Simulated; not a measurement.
**A decomposition energy, worked out: Al3In2As5**

Level of theory: DFT PBE, scalar-relativistic, plane waves, PAW. Settings: cutoff 420 eV, Γ-centred meshes spaced at most about 0.3 Å⁻¹, and about 0.25 Å⁻¹ or finer for metals (2π included), Gaussian smearing. No spin polarisation.

Formation energies are uncorrected and refer to the elements' standard structures at the same level.

Temperature and zero-point effects are left out. The k mesh leaves some 4 meV/atom of noise in the energy of each metallic cell. The reference form of As is held partly by dispersion forces, which this level lacks.

A trial structure of Al3In2As5 (reached from: Al and In ordered on zinc blende sites; relaxed: space group I-4m2 (No. 119), a = 4.171 Å, c = 29.614 Å) has a formation energy of -0.372 eV/atom. At its composition the lowest mixture among the elements and 3 reference phases computed alike (others may be missing) consists of these:

```json
{"phase": "AlAs (F-43m)", "source": "COD", "ΔE_f (eV/atom)": "-0.487"}
{"phase": "InAs (F-43m)", "source": "COD", "ΔE_f (eV/atom)": "-0.244"}
```

Problem. Write the balanced decomposition and find its energy per atom, per formula unit and per mole of formula units.

Solution. Balancing Al, In and As gives Al3In2As5 → 3 AlAs + 2 InAs. The left side holds 10 atoms, and the products take 6/10 (AlAs) and 4/10 (InAs) of them. The mixture therefore lies at 6/10 × (-0.487) + 4/10 × (-0.244) = -0.390 eV/atom. The reaction energy is -0.390 − (-0.372) = -0.018 eV/atom. Times 10 atoms that is -0.180 eV per Al3In2As5, and times 96.485 it is -17 kJ per mole of Al3In2As5. Decomposition is downhill, so the trial structure is unstable against this mixture. A margin this small is within the errors of the functional.
